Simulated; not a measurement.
All numbers below come from DFT PBE, scalar-relativistic, plane waves, PAW. Several structures of Ge4MoPt were relaxed, and the powder pattern of one of them was computed from 10° to 70° in 2θ (λ = 1.5406 Å; lines under 1 % are left out).

Cu Kα1 powder pattern (kinematic, no thermal factors).
```json
{"2θ (°)": "10.64", "relative intensity": "14"}
{"2θ (°)": "21.37", "relative intensity": "10"}
{"2θ (°)": "25.91", "relative intensity": "5"}
{"2θ (°)": "28.08", "relative intensity": "15"}
{"2θ (°)": "32.29", "relative intensity": "1"}
{"2θ (°)": "33.83", "relative intensity": "6"}
{"2θ (°)": "36.97", "relative intensity": "71"}
{"2θ (°)": "38.58", "relative intensity": "3"}
{"2θ (°)": "41.86", "relative intensity": "100"}
{"2θ (°)": "43.10", "relative intensity": "7"}
{"2θ (°)": "49.89", "relative intensity": "2"}
{"2θ (°)": "51.36", "relative intensity": "1"}
{"2θ (°)": "53.28", "relative intensity": "25"}
{"2θ (°)": "54.50", "relative intensity": "1"}
{"2θ (°)": "58.06", "relative intensity": "3"}
{"2θ (°)": "58.40", "relative intensity": "1"}
{"2θ (°)": "60.18", "relative intensity": "1"}
{"2θ (°)": "61.31", "relative intensity": "3"}
{"2θ (°)": "61.98", "relative intensity": "3"}
{"2θ (°)": "64.62", "relative intensity": "2"}
{"2θ (°)": "67.59", "relative intensity": "6"}
{"2θ (°)": "68.33", "relative intensity": "1"}
{"2θ (°)": "69.96", "relative intensity": "43"}
```

Question: Which structure gives it?
A. Space group P2_1/m (No. 11), monoclinic, a = 7.217 Å, b = 3.535 Å, c = 8.062 Å, β = 95.9°. Around Ge on its first site lie 1 Ge at 2.52 Å, 3 Pt at 2.57–2.58 Å, 2 Ge at 2.75 Å and 1 Mo at 2.81 Å; Mo has 9 Ge at 2.56–2.81 Å and 1 Pt at 3.11 Å; around Pt lie 6 Ge at 2.53–2.72 Å and 1 Mo at 3.11 Å; 3 more sites not described.
B. Space group P-3m1 (No. 164), trigonal, a = 3.180 Å, c = 11.777 Å. Ge on its first site is surrounded by 3 Pt at 2.60 Å, 3 Ge at 2.85 Å and 6 Ge at 3.18 Å; Mo is surrounded by 6 Ge at 2.62 Å and 6 Mo at 3.18 Å; Pt has 6 Ge at 2.60 Å and 6 Pt at 3.18 Å; 1 more site not described.
C. Space group I422 (No. 97), tetragonal, a = 5.988 Å, c = 5.711 Å. Ge is surrounded by 1 Ge at 2.55 Å, 2 Pt at 2.69 Å and 2 Mo at 2.69 Å; around Mo lie 8 Ge at 2.69 Å and 2 Pt at 2.86 Å; Pt is surrounded by 8 Ge at 2.69 Å and 2 Mo at 2.86 Å.
D. Space group P4/mmm (No. 123), tetragonal, a = 3.436 Å, c = 8.309 Å. Around Ge on its first site lie 5 Ge at 2.72–2.84 Å, 4 Pt at 2.78 Å, 1 Mo at 2.80 Å and 4 Ge at 3.44 Å; Mo has 10 Ge at 2.76–2.80 Å and 4 Mo at 3.44 Å; around Pt lie 10 Ge at 2.78–2.83 Å and 4 Pt at 3.44 Å; 1 more site not described.

Answer: D. Its strongest line, at 2θ = 41.86°, has d = λ/(2 sin θ) = 2.156 Å and is the (1 0 3) reflection of the conventional P4/mmm cell with a = 3.436 Å, c = 8.309 Å. The others have their strongest lines at 35.2° (A); 36.0° (B); 38.0° (C).

The cells needn't be stable.
